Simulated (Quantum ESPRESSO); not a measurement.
# Si5Cl in Quantum ESPRESSO: relaxation of the atoms with PBEsol

Aim: the relaxation of the atoms of Si5Cl with PBEsol.

All numbers are computed with Quantum ESPRESSO 7.5; they aren't measurements. Logs are shortened: lines on timing, memory, paths and dates and some standing lists are left out, and cuts for length are marked.

**1. Starting point**

The cell holds a slab with vacuum, 12 atoms: a = 3.842 Å, b = 3.842 Å, c = 30.453 Å, α = 90.00°, β = 90.00°, γ = 120.00°.

**2. Relaxation of the atoms, PBEsol**

The input, pw.in:

```
&CONTROL
  calculation = 'relax'
  prefix = 'pwscf'
  outdir = './tmp'
  pseudo_dir = './pseudo'
  tprnfor = .true.
  disk_io = 'low'
  nstep = 40
  forc_conv_thr = 0.0004
  etot_conv_thr = 1d-05
/
&SYSTEM
  ibrav = 0
  nat = 12
  ntyp = 2
  ecutwfc = 58
  nbnd = 37
  occupations = 'smearing'
  smearing = 'gaussian'
  degauss = 0.00367493
/
&ELECTRONS
  conv_thr = 2.4d-09
  electron_maxstep = 120
  mixing_beta = 0.5
/
&IONS
  ion_dynamics = 'bfgs'
/
ATOMIC_SPECIES
Cl    35.4500 Cl.upf
Si    28.0850 Si.upf
CELL_PARAMETERS angstrom
   3.8422768300    0.0000000000    0.0000000000
  -1.9211384100    3.3275093400    0.0000000000
   0.0000000000    0.0000000000   30.4531250400
ATOMIC_POSITIONS crystal
Cl     0.0000000000    0.0000000000    0.7865572100
Si     0.0000000000    0.0000000000    0.7189122600
Si     0.3333333300    0.6666666700    0.6931578800
Si     0.3333333300    0.6666666700    0.6158947300
Si     0.6666666700    0.3333333300    0.5901403400
Si     0.6666666700    0.3333333300    0.5128771900
Si     0.0000000000    0.0000000000    0.4871228100
Si     0.0000000000    0.0000000000    0.4098596600
Si     0.3333333300    0.6666666700    0.3841052700
Si     0.3333333300    0.6666666700    0.3068421200
Si     0.6666666700    0.3333333300    0.2810877400
Cl     0.6666666700    0.3333333300    0.2134427900
K_POINTS automatic
8 8 1 0 0 0
```

Potentials or basis: PseudoDojo 0.4.1 SR PBEsol standard.

Launch:

```sh
$ OMP_NUM_THREADS=1 mpirun -n 4 pw.x -nk 2 -in pw.in > pw.out
```

pw.out:

```text
This program is part of the open-source Quantum ESPRESSO suite
     for quantum simulation of materials; please cite
[... 6 lines left out ...]
     using ibrav=0 with symmetry is DISCOURAGED, use correct ibrav instead

     K-points division:     npool     =       2
     Subspace diagonalization in iterative solution of the eigenvalue problem:
     a serial algorithm will be used

     --------------------
     sticks:   dense  smooth     PW     G-vecs:    dense   smooth      PW
     Min         423     423    120                78541    78541   12060
     Max         424     424    121                78572    78572   12089
     Sum         847     847    241               157113   157113   24149

     Using Slab Decomposition

     bravais-lattice index     =            0
     lattice parameter (alat)  =       7.2609  a.u.
     unit-cell volume          =    2627.4617 (a.u.)^3
     number of atoms/cell      =           12
     number of atomic types    =            2
     number of electrons       =        54.00
     number of Kohn-Sham states=           37
     kinetic-energy cutoff     =      58.0000  Ry
     charge density cutoff     =     232.0000  Ry
     scf convergence threshold =      2.4E-09
     mixing beta               =       0.5000
     number of iterations used =            8  plain     mixing
     energy convergence thresh.=      1.0E-05
     force convergence thresh. =      4.0E-04
     Exchange-correlation= PBESOL
                           (   1   4  10   8   0   0   0)
     nstep                     =           40

     celldm(1)=   7.260851  celldm(2)=   0.000000  celldm(3)=   0.000000
     celldm(4)=   0.000000  celldm(5)=   0.000000  celldm(6)=   0.000000

     crystal axes: (cart. coord. in units of alat)
               a(1) = (   1.000000   0.000000   0.000000 )
               a(2) = (  -0.500000   0.866025   0.000000 )
               a(3) = (   0.000000   0.000000   7.925802 )

     reciprocal axes: (cart. coord. in units 2 pi/alat)
               b(1) = (  1.000000  0.577350 -0.000000 )
               b(2) = (  0.000000  1.154701  0.000000 )
               b(3) = (  0.000000 -0.000000  0.126170 )

     PseudoPot. # 1 for Cl read from file:
     Cl.upf
     Pseudo is Norm-conserving + core correction, Zval =  7.0
     Generated using ONCVPSP code by D. R. Hamann
     Using radial grid of 1028 points,  6 beta functions with:
                l(1) =   0
                l(2) =   0
                l(3) =   1
                l(4) =   1
                l(5) =   2
                l(6) =   2

     PseudoPot. # 2 for Si read from file:
     Si.upf
     Pseudo is Norm-conserving + core correction, Zval =  4.0
     Generated using ONCVPSP code by D. R. Hamann
     Using radial grid of 1510 points,  6 beta functions with:
                l(1) =   0
                l(2) =   0
                l(3) =   1
                l(4) =   1
                l(5) =   2
                l(6) =   2

     atomic species   valence    mass     pseudopotential
     Cl                7.00    35.45000     Cl( 1.00)
     Si                4.00    28.08500     Si( 1.00)

     12 Sym. Ops., with inversion, found ( 6 have fractional translation)

   Cartesian axes

     site n.     atom                  positions (alat units)
         1        Cl     tau(   1) = (   0.0000000   0.0000000   6.2340966  )
         2        Si     tau(   2) = (   0.0000000   0.0000000   5.6979562  )
         3        Si     tau(   3) = (  -0.0000000   0.5773503   5.4938320  )
         4        Si     tau(   4) = (  -0.0000000   0.5773503   4.8814596  )
         5        Si     tau(   5) = (   0.5000000   0.2886751   4.6773354  )
         6        Si     tau(   6) = (   0.5000000   0.2886751   4.0649630  )
         7        Si     tau(   7) = (   0.0000000   0.0000000   3.8608389  )
         8        Si     tau(   8) = (   0.0000000   0.0000000   3.2484665  )
         9        Si     tau(   9) = (  -0.0000000   0.5773503   3.0443423  )
        10        Si     tau(  10) = (  -0.0000000   0.5773503   2.4319699  )
        11        Si     tau(  11) = (   0.5000000   0.2886751   2.2278457  )
        12        Cl     tau(  12) = (   0.5000000   0.2886751   1.6917053  )

     number of k points=    10  Gaussian smearing, width (Ry)=  0.0037
                       cart. coord. in units 2pi/alat
        k(    1) = (   0.0000000   0.0000000   0.0000000), wk =   0.0312500
        k(    2) = (   0.0000000   0.1443376   0.0000000), wk =   0.1875000
        k(    3) = (   0.0000000   0.2886751   0.0000000), wk =   0.1875000
        k(    4) = (   0.0000000   0.4330127   0.0000000), wk =   0.1875000
        k(    5) = (   0.0000000  -0.5773503   0.0000000), wk =   0.0937500
        k(    6) = (   0.1250000   0.2165064   0.0000000), wk =   0.1875000
        k(    7) = (   0.1250000   0.3608439   0.0000000), wk =   0.3750000
        k(    8) = (   0.1250000   0.5051815   0.0000000), wk =   0.3750000
        k(    9) = (   0.2500000   0.4330127   0.0000000), wk =   0.1875000
[... 102 lines left out ...]
     0.3742   0.3742   0.5012   0.6053   0.6053   0.9595   0.9595   1.3213
     1.3213   1.4994   1.4994   2.9663   3.0966   3.2606   3.6200   3.8596
     4.2438   4.2438   4.6924   4.6924   4.8148
[... 19 lines left out ...]
   -14.1006 -14.1006  -8.8182  -8.5085  -8.0272  -7.4586  -6.9124  -5.6410
    -5.2298  -4.8725  -4.4330  -3.8597  -3.1892  -3.0435  -2.4297  -2.1636
    -1.9460  -1.6728  -1.6696  -1.1494  -1.0643  -0.6890  -0.6703  -0.1808
     0.0104   0.3069   0.4865   2.2352   2.5507   3.0549   3.0914   3.4444
     3.5795   4.1292   4.6390   5.1361   5.2377

          k = 0.0000-0.5774 0.0000 ( 19620 PWs)   bands (ev):

   -14.0632 -14.0632  -8.0809  -7.9001  -7.5864  -7.1589  -6.6342  -6.0667
    -5.5436  -5.4246  -5.1285  -5.1017  -3.1693  -3.0877  -2.5808  -2.4390
    -1.7603  -1.7556  -1.6501  -1.4484  -1.2123  -0.8271  -0.8057  -0.3103
    -0.1426   0.1894   0.3605   2.1819   2.4699   2.6406   2.9573   3.1221
     3.4438   3.9250   4.6048   4.6707   5.1782
[... 35 lines left out ...]
   -14.0375 -14.0375  -7.5621  -7.4391  -7.2247  -6.9471  -6.3247  -6.2720
    -5.5217  -5.2831  -5.1880  -5.1366  -3.1747  -3.1475  -3.0145  -2.9629
    -2.6490  -2.4087  -2.2538  -2.1261  -2.0315  -1.3502  -1.3395  -0.9058
    -0.8502  -0.3525  -0.3030   3.0122   3.6591   3.6760   4.0651   4.9428
     5.0569   5.5051   5.6154   6.0813   6.2159

     the Fermi energy is     1.8390 ev

!    total energy              =    -150.26010365 Ry
     estimated scf accuracy    <          9.5E-13 Ry
     smearing contrib. (-TS)   =      -0.00000000 Ry
     internal energy E=F+TS    =    -150.26010365 Ry

     The total energy is F=E-TS. E is the sum of the following terms:
     one-electron contribution =    -837.88084391 Ry
     hartree contribution      =     434.81626566 Ry
     xc contribution           =     -48.48411451 Ry
     ewald contribution        =     301.28858911 Ry

     convergence has been achieved in  10 iterations

     Forces acting on atoms (cartesian axes, Ry/au):

     atom    1 type  1   force =    -0.00000000   -0.00000000    0.00002240
     atom    2 type  2   force =     0.00000000    0.00000000    0.00004100
     atom    3 type  2   force =    -0.00000000   -0.00000000   -0.00031662
     atom    4 type  2   force =     0.00000000    0.00000000    0.00049516
     atom    5 type  2   force =     0.00000000    0.00000000   -0.00026884
     atom    6 type  2   force =     0.00000000   -0.00000000   -0.00047981
     atom    7 type  2   force =    -0.00000000    0.00000000    0.00047981
     atom    8 type  2   force =     0.00000000    0.00000000    0.00026884
     atom    9 type  2   force =     0.00000000    0.00000000   -0.00049516
     atom   10 type  2   force =    -0.00000000    0.00000000    0.00031662
     atom   11 type  2   force =     0.00000000    0.00000000   -0.00004100
     atom   12 type  1   force =    -0.00000000    0.00000000   -0.00002240

     Total force =     0.001140     Total SCF correction =     0.000003
     Energy error            =      3.5E-06 Ry
     Gradient error          =      5.0E-04 Ry/Bohr

     number of scf cycles    =  14
     number of bfgs steps    =  13

     energy             old  =    -150.2601001248 Ry
     energy             new  =    -150.2601036478 Ry

     CASE: energy            _new < energy            _old

     new trust radius        =       0.0017022411 bohr
     new conv_thr            =            2.4E-11 Ry

ATOMIC_POSITIONS (crystal)
Cl               0.0000000000       -0.0000000000        0.7859471184
Si              -0.0000000000       -0.0000000000        0.7181789270
Si               0.3333333300        0.6666666700        0.6930057717
Si               0.3333333300        0.6666666700        0.6157118316
Si               0.6666666700        0.3333333300        0.5900160820
Si               0.6666666700        0.3333333300        0.5128440202
Si               0.0000000000        0.0000000000        0.4871559798
Si              -0.0000000000       -0.0000000000        0.4099839180
Si               0.3333333300        0.6666666700        0.3842881684
Si               0.3333333300        0.6666666700        0.3069942283
Si               0.6666666700        0.3333333300        0.2818210730
Cl               0.6666666700        0.3333333300        0.2140528816

     NEW-OLD atomic charge density approx. for the potential

     negative rho (up, down):  1.981E-07 0.000E+00

     Self-consistent Calculation

     iteration #  1     ecut=    58.00 Ry     beta= 0.50
     Davidson diagonalization with overlap
     ethr =  1.00E-06,  avg # of iterations =  2.0

     Threshold (ethr) on eigenvalues was too large:
     Diagonalizing with lowered threshold

     Davidson diagonalization with overlap
     ethr =  3.01E-09,  avg # of iterations =  5.3

     negative rho (up, down):  7.047E-08 0.000E+00
[... 57 lines left out ...]
     iteration #  9     ecut=    58.00 Ry     beta= 0.50
     Davidson diagonalization with overlap
     ethr =  1.00E-13,  avg # of iterations =  2.0

     End of self-consistent calculation

          k = 0.0000 0.0000 0.0000 ( 19645 PWs)   bands (ev):

   -14.3104 -14.3104 -10.3600 -10.0009  -9.4505  -8.8227  -8.3137  -5.2346
    -4.6113  -3.7534  -2.5685  -1.1582  -1.1582  -1.1582  -1.1582  -1.0865
     0.3731   0.3731   0.5018   0.6067   0.6067   0.9581   0.9581   1.3223
     1.3223   1.4998   1.4998   2.9658   3.0973   3.2599   3.6215   3.8595
     4.2434   4.2434   4.6931   4.6931   4.8161
[... 19 lines left out ...]
   -14.1014 -14.1014  -8.8192  -8.5078  -8.0283  -7.4579  -6.9122  -5.6415
    -5.2296  -4.8734  -4.4322  -3.8600  -3.1895  -3.0435  -2.4300  -2.1639
    -1.9464  -1.6731  -1.6700  -1.1489  -1.0657  -0.6876  -0.6706  -0.1821
     0.0103   0.3077   0.4871   2.2349   2.5515   3.0542   3.0918   3.4451
     3.5803   4.1299   4.6397   5.1374   5.2373

          k = 0.0000-0.5774 0.0000 ( 19620 PWs)   bands (ev):

   -14.0640 -14.0640  -8.0819  -7.8997  -7.5873  -7.1587  -6.6340  -6.0670
    -5.5433  -5.4243  -5.1272  -5.1028  -3.1696  -3.0879  -2.5813  -2.4395
    -1.7606  -1.7558  -1.6502  -1.4485  -1.2137  -0.8256  -0.8058  -0.3116
    -0.1425   0.1901   0.3611   2.1812   2.4711   2.6410   2.9565   3.1224
     3.4450   3.9258   4.6060   4.6717   5.1778
[... 35 lines left out ...]
   -14.0383 -14.0383  -7.5632  -7.4390  -7.2253  -6.9476  -6.3245  -6.2719
    -5.5216  -5.2820  -5.1893  -5.1355  -3.1747  -3.1478  -3.0142  -2.9626
    -2.6517  -2.4084  -2.2531  -2.1259  -2.0323  -1.3503  -1.3397  -0.9058
    -0.8500  -0.3527  -0.3028   3.0125   3.6596   3.6766   4.0657   4.9434
     5.0582   5.5059   5.6148   6.0824   6.2149

     the Fermi energy is     1.8381 ev

!    total energy              =    -150.26010509 Ry
     estimated scf accuracy    <          3.6E-13 Ry
     smearing contrib. (-TS)   =      -0.00000000 Ry
     internal energy E=F+TS    =    -150.26010509 Ry

     The total energy is F=E-TS. E is the sum of the following terms:
     one-electron contribution =    -838.23891779 Ry
     hartree contribution      =     434.99541717 Ry
     xc contribution           =     -48.48476887 Ry
     ewald contribution        =     301.46816439 Ry

     convergence has been achieved in   9 iterations

     Forces acting on atoms (cartesian axes, Ry/au):

     atom    1 type  1   force =     0.00000000    0.00000000    0.00011645
     atom    2 type  2   force =    -0.00000000    0.00000000   -0.00007490
     atom    3 type  2   force =     0.00000000    0.00000000   -0.00016454
     atom    4 type  2   force =     0.00000000   -0.00000000    0.00023375
     atom    5 type  2   force =     0.00000000   -0.00000000   -0.00003161
     atom    6 type  2   force =    -0.00000000    0.00000000   -0.00019848
     atom    7 type  2   force =     0.00000000   -0.00000000    0.00019848
     atom    8 type  2   force =     0.00000000    0.00000000    0.00003161
     atom    9 type  2   force =     0.00000000    0.00000000   -0.00023375
     atom   10 type  2   force =     0.00000000   -0.00000000    0.00016454
     atom   11 type  2   force =     0.00000000    0.00000000    0.00007490
     atom   12 type  1   force =    -0.00000000   -0.00000000   -0.00011645

     Total force =     0.000532     Total SCF correction =     0.000001
     Energy error            =      1.4E-06 Ry
     Gradient error          =      2.3E-04 Ry/Bohr

     bfgs converged in  15 scf cycles and  14 bfgs steps
     (criteria: energy <  1.0E-05 Ry, force <  4.0E-04 Ry/Bohr)

     End of BFGS Geometry Optimization

     Final energy             =    -150.2601050879 Ry

Begin final coordinates

ATOMIC_POSITIONS (crystal)
Cl               0.0000000000       -0.0000000000        0.7859471184
Si              -0.0000000000       -0.0000000000        0.7181789270
Si               0.3333333300        0.6666666700        0.6930057717
Si               0.3333333300        0.6666666700        0.6157118316
Si               0.6666666700        0.3333333300        0.5900160820
Si               0.6666666700        0.3333333300        0.5128440202
Si               0.0000000000        0.0000000000        0.4871559798
Si              -0.0000000000       -0.0000000000        0.4099839180
Si               0.3333333300        0.6666666700        0.3842881684
Si               0.3333333300        0.6666666700        0.3069942283
Si               0.6666666700        0.3333333300        0.2818210730
Cl               0.6666666700        0.3333333300        0.2140528816
End final coordinates

=------------------------------------------------------------------------------=
   JOB DONE.
=------------------------------------------------------------------------------=
```

It took 18 min on 4 MPI ranks of Intel Xeon Platinum 8375C at 2.90GHz (Ice Lake), shared host; peak memory 0.72 GiB.

Results:

```yaml
Free_energy: -2044.3929 eV
Energy_gained_by_relaxing: 0.2 meV/atom
Ionic_steps: 15
Largest_force_after_relaxing: 0.006 eV/Å
Band_gap_on_the_k_mesh: 0.68 eV, indirect (least direct gap 1.47 eV)
```

Forces in eV/Å, atoms in the order of the input:
```
Cl   0.000  0.000  0.003
Si   0.000  0.000 -0.002
Si   0.000  0.000 -0.004
Si   0.000  0.000  0.006
Si   0.000  0.000 -0.001
Si   0.000  0.000 -0.005
Si   0.000  0.000  0.005
Si   0.000  0.000  0.001
Si   0.000  0.000 -0.006
Si   0.000  0.000  0.004
Si   0.000  0.000  0.002
Cl   0.000  0.000 -0.003
```

The path:
| step | energy change (eV) | largest force (eV/Å) |
| --- | --- | --- |
| 1 | 0.0000 | 0.1765 |
| 2 | -0.0014 | 0.0655 |
| 3 | -0.0018 | 0.0536 |
| 4 | -0.0020 | 0.0432 |
| 5 | -0.0022 | 0.0263 |
| 6 | -0.0022 | 0.0234 |
| 7 | -0.0023 | 0.0159 |
| 8 | -0.0023 | 0.0185 |
| 9 | -0.0024 | 0.0190 |
| 10 | -0.0024 | 0.0157 |
| 11 | -0.0024 | 0.0200 |
| 12 | -0.0025 | 0.0203 |
| 13 | -0.0026 | 0.0169 |
| 14 | -0.0026 | 0.0127 |
| 15 | -0.0026 | 0.0060 |

Final structure:
```cif
data_structure
_symmetry_space_group_name_H-M 'P 1'
_symmetry_Int_Tables_number 1
_cell_length_a 3.8423
_cell_length_b 3.8423
_cell_length_c 30.4531
_cell_angle_alpha 90.000
_cell_angle_beta 90.000
_cell_angle_gamma 120.000
_cell_volume 389.35
loop_
_atom_site_label
_atom_site_type_symbol
_atom_site_fract_x
_atom_site_fract_y
_atom_site_fract_z
_atom_site_occupancy
Cl1 Cl 0.00000 0.00000 0.78595 1
Si1 Si 0.00000 0.00000 0.71818 1
Si2 Si 0.33333 0.66667 0.69301 1
Si3 Si 0.33333 0.66667 0.61571 1
Si4 Si 0.66667 0.33333 0.59002 1
Si5 Si 0.66667 0.33333 0.51284 1
Si6 Si 0.00000 0.00000 0.48716 1
Si7 Si 0.00000 0.00000 0.40998 1
Si8 Si 0.33333 0.66667 0.38429 1
Si9 Si 0.33333 0.66667 0.30699 1
Si10 Si 0.66667 0.33333 0.28182 1
Cl2 Cl 0.66667 0.33333 0.21405 1
```
